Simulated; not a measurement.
**Zr₃SiO₈: stable or not**

It was reached by relaxing an invented guess, and it needn't be the stable form of this composition.

Computed with an electronic-structure code, DFT PBE, scalar-relativistic, plane waves, PAW. Plane waves to 420 eV, a 4×4×4 mesh through Γ for the 12-atom cell and 0.02 eV Gaussian smearing; no spin polarisation.

```
CELL_PARAMETERS angstrom
6.11271 0.00000 0.00000
0.00000 6.11271 0.00000
0.00000 0.00000 8.73225
ATOMIC_POSITIONS crystal
Zr 0.50000 0.00000 0.27790
Zr 0.00000 0.50000 0.72210
Zr 0.50000 0.50000 0.00000
Si 0.00000 0.00000 0.50000
O 0.00000 0.77664 0.60465
O 0.50000 0.24788 0.13817
O 0.00000 0.22336 0.60465
O 0.50000 0.75212 0.13817
O 0.22336 0.00000 0.39535
O 0.75212 0.50000 0.86183
O 0.77664 0.00000 0.39535
O 0.24788 0.50000 0.86183
```

The zero of energy is the elements' standard structures at the same level (O₂ as a molecule); no fitted shifts are applied.

**Question.** These tests were run: energy against the elements; phonons at Γ. What do they show?

**Answer.**

```csv
test,result
energy against the elements,−3.085 eV/atom
phonons at Γ,imaginary modes down to 24i cm⁻¹
```

It fails one test: phonons at Γ. So it isn't even a local minimum.

The run for the phonons used a 4×4×4 k mesh.

Wall times, where recorded: PBE single point (12 atoms), 6.1 s; PBE cell relaxation (2 runs, 12 atoms), 36 s to 2.6 min each; PBE phonon run, 19 min. They ran on one thread of AMD EPYC 9R45 (Zen 5). This isn't a like-for-like benchmark. The hosts were shared, so the times are rough. The program was a development build.
